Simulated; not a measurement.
# MgZnO2: a single-point run

Aim: a sound single-point run of MgZnO2. The structure is shown as the input types it. The cell is built on a prototype (ordering on wurtzite) and needn't be the phase found in nature.

Computed with an electronic-structure code (density functional or hybrid calculation with the settings of its input, plane waves (as first typed), unless a step's input says otherwise).

2 further runs of the same task are left out: 2 that didn't finish.

## Step 1: The structure to begin with

Symmetry: P3m1, No. 156, trigonal system. The conventional cell has a = 3.261 Å, b = 3.261 Å, c = 5.129 Å, α = 90.00°, β = 90.00°, γ = 120.00°. Around Mg (site symmetry 3m) lie 4 O at 1.96 to 1.98 Å. Zn (site symmetry 3m) has 4 O at 1.98 Å as nearest neighbours. O (site symmetry 3m) is surrounded by 3 Zn at 1.98 Å and 1 Mg at 1.98 Å. O (site symmetry 3m) is surrounded by 3 Mg at 1.96 Å and 1 Zn at 1.98 Å.

As a file:

```cif
data_structure
_symmetry_space_group_name_H-M 'P3m1'
_symmetry_Int_Tables_number 156
_cell_length_a 3.2607
_cell_length_b 3.2607
_cell_length_c 5.1291
_cell_angle_alpha 90.000
_cell_angle_beta 90.000
_cell_angle_gamma 120.000
_cell_volume 47.23
loop_
_atom_site_label
_atom_site_type_symbol
_atom_site_symmetry_multiplicity
_atom_site_Wyckoff_symbol
_atom_site_fract_x
_atom_site_fract_y
_atom_site_fract_z
_atom_site_occupancy
Mg1 Mg 1 b 0.33333 0.66667 0.99129 1
Zn1 Zn 1 c 0.66667 0.33333 0.49741 1
O1 O 1 b 0.33333 0.66667 0.37801 1
O2 O 1 c 0.66667 0.33333 0.88328 1
```

## Step 2: The run

input.yaml

```yaml
crystal:
  lattice:
    - [3.2606961006, 0.0, 0.0]
    - [-1.6303480503, 2.8238456571, 0.0]
    - [0.0, 0.0, 5.1291402806]
  atoms:
    - { symbol: Mg, position: [0.3333333333, 0.6666666667, -0.0087072365] }
    - { symbol: Zn, position: [0.6666666667, 0.3333333333, 0.497410603] }
    - { symbol: O, position: [0.3333333333, 0.6666666667, 0.378012495] }
    - { symbol: O, position: [0.6666666667, 0.3333333333, 0.8832841385] }
kpoints:
  mp_grid: { grid: [6, 6, 4] }
hamiltonian:
  xc: pbe
scf:
  occupations: { method: fixed }
  n_extra_bands: 5
  max_iter: 74
output:
  forces: true
  stress: true
  eigenvalues: true
basis:
  ecutrho_ratio: 2
```

Started as:

```
dft run input.yaml --threads 4 --pin off --max-ram 3686MiB --backend cpu --events-out ev --progress --plain --runs-dir out
```

**Question.** How will this run end, and is anything wrong with its input?

The run converged and reported no error, with warnings (cutoff below recommended). Its log warns: «basis.ecutrho_ratio = 2 (ecutrho = 840 eV) is below the records' recommended 1680 eV»

Look at the input: basis.ecutrho_ratio is 2. The grid or cutoff for the density and potential is too coarse for the wavefunction basis: a density holds Fourier components up to twice the waves' wavevector.

To check: delete basis.ecutrho_ratio (the default then holds).

Time and hardware: of two timed runs behind this (inputs of 4 atoms), the shorter took 1.2 s of wall time and the longer 1.3 s, on 4 threads (processor not recorded). Of these: PBE single point, 1.3 s. The program was a development build.
